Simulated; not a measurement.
Here is an unrelaxed guess for ScAl3.

```cif
data_structure
_symmetry_space_group_name_H-M 'Fm-3m'
_symmetry_Int_Tables_number 225
_cell_length_a 6.6265
_cell_length_b 6.6265
_cell_length_c 6.6265
_cell_angle_alpha 90.000
_cell_angle_beta 90.000
_cell_angle_gamma 90.000
_cell_volume 290.98
loop_
_atom_site_label
_atom_site_type_symbol
_atom_site_symmetry_multiplicity
_atom_site_Wyckoff_symbol
_atom_site_fract_x
_atom_site_fract_y
_atom_site_fract_z
_atom_site_occupancy
Sc1 Sc 4 b 0.50000 0.00000 0.00000 1
Al1 Al 8 c 0.25000 0.25000 0.75000 1
Al2 Al 4 a 0.00000 0.00000 0.00000 1
```

Level of theory: DFT PBE, scalar-relativistic, plane waves, PAW. Settings: cutoff 420 eV, Γ-centred mesh 4×4×4 on the computed 4-atom cell, Gaussian smearing of 0.10 eV; no spin polarisation.

Energies over the elements count from the elements' standard structures at the same level, with no fitted energy shifts.

Task: What does a single point on this coarse mesh give?

Result: The pressure is -0.2 GPa (near zero), the largest force is 0.00 eV/Å (symmetry fixes the atoms), and the energy is −0.11 eV/atom against the elements. The shortest distance is 2.87 Å.

Task: How much does it gain on relaxing, and where does it end?

Result: Relaxing gains under 0.1 eV/atom (the start's value is from the coarse mesh, so the gain is rough) in 6 ionic steps and ends at −0.10 eV/atom on the finer mesh. The symmetry stays Fm-3m (No. 225). The end has the BiF3 (D0_3) type. The volume per atom shrinks by 1.0 %, from 18.2 to 18.0 Å³. The shortest distance goes from 2.87 Å (Sc–Al and Al–Al) to 2.86 Å (Sc–Al and Al–Al). Conventional cell: a = 6.604 Å. Sc is surrounded by 8 Al at 2.86 Å and 6 Al at 3.30 Å; around Al on a site of symmetry -43m lie 4 Al at 2.86 Å, 4 Sc at 2.86 Å and 6 Al at 3.30 Å; Al on a site of symmetry m-3m has 8 Al at 2.86 Å and 6 Sc at 3.30 Å.

The last run used a 12×12×12 mesh for its 4-atom cell and Gaussian smearing of 0.10 eV. The relaxation can't lower the symmetry of the start. Symmetry constrained the relaxation, so the result can be a saddle point. Another cell of ScAl3 relaxed alike, in Pm-3m, lies 0.36 eV/atom lower, so this cell isn't the stable form at this level.

Wall times with 4 atoms in the input, where recorded: PBE single point (2 runs), 1.4 to 4.9 s each; PBE cell relaxation (3 runs), 2.8 to 27 s each. They ran on one thread of Intel Xeon Platinum 8259CL (Skylake/Cascade Lake). Launch command: `dft run input.yaml --threads 1 --pin off --max-ram 2560MiB --backend cpu --events-out ev --progress --plain --runs-dir out`. Each time covers all that its run computed. The hosts were shared with other jobs. The program was a development build.
